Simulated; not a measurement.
The elements of this relaxed trial crystal are hidden behind letters.

```
lattice vectors (Å)
  -1.9286    1.9286   11.5972
   1.9286   -1.9286   11.5972
   1.9286    1.9286  -11.5972
fractional positions
X 0.0000 0.0000 0.0000
Z 0.2319 0.2319 0.0000
Z 0.7681 0.7681 0.0000
Z 0.3830 0.3830 0.0000
Z 0.6170 0.6170 0.0000
Q 0.1159 0.1159 0.0000
Q 0.8841 0.8841 0.0000
Q 0.5000 0.5000 0.0000
```

These are results of an electronic-structure code, DFT PBE, scalar-relativistic, plane waves, PAW, not measurements. Cutoff 420 eV, Γ-centred 12×12×12 mesh (8-atom cell), Gaussian smearing of 0.10 eV, no spin polarisation.

* Space group: I4/mmm (No. 139)
* Conventional cell: a = 3.857 Å, c = 23.194 Å
* Volume per atom: 21.57 Å³
* Density: 5.49 g/cm³
* Energy over the elements: −0.54 eV/atom
* Gap on the 12×12×12 mesh of the 8-atom cell: 0 eV (a metal)

Energies are uncorrected and count from the elements' standard states at the same level.

**Question.** X is an s-block element of period 3, Z is a d-block element of period 5 and Q is a p-block element of period 3. Which elements are they?

**Answer.** X = Mg, Z = Cd, Q = S, so the formula is MgCd4S3. Density times volume gives a mean mass of 5.49 × 21.57/1.6605 = 71.3 u per atom, and this set has 71.3 u. Mg is surrounded by 6 S at 2.69–2.73 Å; Cd on its first site has 1 S at 2.69 Å and 4 Cd at 2.85 Å; around S on a site of symmetry 4mm lie 1 Mg at 2.69 Å and 5 Cd at 2.69–2.73 Å; 2 more sites not described. Other sets within the hints have nearly the same mass, so mass alone doesn't settle it; this one was computed.

A structure relaxed within its symmetry needn't be a true minimum. Another cell of the same search, in P-3m1, lies 48 meV/atom lower, so this cell isn't the stable form at this level.

Time and hardware: 3 of the runs behind this (PBE cell relaxation; inputs of 8 atoms) took 93 s to 7.3 min of wall time each, on one thread of Intel Xeon Platinum 8259CL (Skylake/Cascade Lake). Launch command: `dft run input.yaml --threads 1 --pin off --max-ram 2560MiB --backend cpu --events-out ev --progress --plain --runs-dir out`. The hosts were shared with other jobs. The program was a development build.
